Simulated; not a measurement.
## Sn3GeO4 (P4mm) at 2 levels of theory

One geometry, relaxed with PBE; plane waves with PAW potentials, scalar-relativistic. No spin polarisation. Gaps are the least over mesh and band path; pressure is positive in compression.

```cif
data_structure
_symmetry_space_group_name_H-M 'P 1'
_symmetry_Int_Tables_number 1
_cell_length_a 3.8106
_cell_length_b 3.8106
_cell_length_c 9.8979
_cell_angle_alpha 90.000
_cell_angle_beta 90.000
_cell_angle_gamma 90.000
_cell_volume 143.72
loop_
_atom_site_label
_atom_site_type_symbol
_atom_site_fract_x
_atom_site_fract_y
_atom_site_fract_z
_atom_site_occupancy
Sn1 Sn 0.50000 0.50000 0.12430 1
Sn2 Sn 0.50000 0.50000 0.60922 1
Sn3 Sn 0.00000 0.00000 0.88575 1
Ge1 Ge 0.00000 0.00000 0.39181 1
O1 O 0.00000 0.50000 0.00451 1
O2 O 0.00000 0.50000 0.48994 1
O3 O 0.50000 0.00000 0.00451 1
O4 O 0.50000 0.00000 0.48994 1
```

```
level  cutoff (eV)  k mesh  gap (eV)  pressure (GPa)
  PBE          420   8×8×4      0.80             0.0
```

**Question.** What comes out on the same cell with r2SCAN?

**Answer.**
```
 level  cutoff (eV)  k mesh  gap (eV)  pressure (GPa)
r2SCAN          500   8×8×4      1.01            -4.0
```

The cell holds layers, chains or molecules and no dispersion correction was added, so their binding is poorly described.

Another cell of Sn3GeO4 relaxed alike, in Cm, lies 15 meV/atom lower, so this cell isn't the stable form at this level.

The structure comes from a generated guess; another structure or a mixture of phases may lie lower.

Wall time of the runs with 8 atoms in the input, where recorded: PBE single point, 4.3 min; PBE cell relaxation (2 runs), 2.9 to 9.8 min each; r2SCAN single point, 7.3 min. They ran on one thread of Arm Neoverse V2. Launch command: `dft run input.yaml --threads 1 --pin off --max-ram 2560MiB --backend cpu --events-out ev --progress --plain --runs-dir out`. This isn't a like-for-like benchmark. The hosts were shared, so the times are rough. The program was a development build.
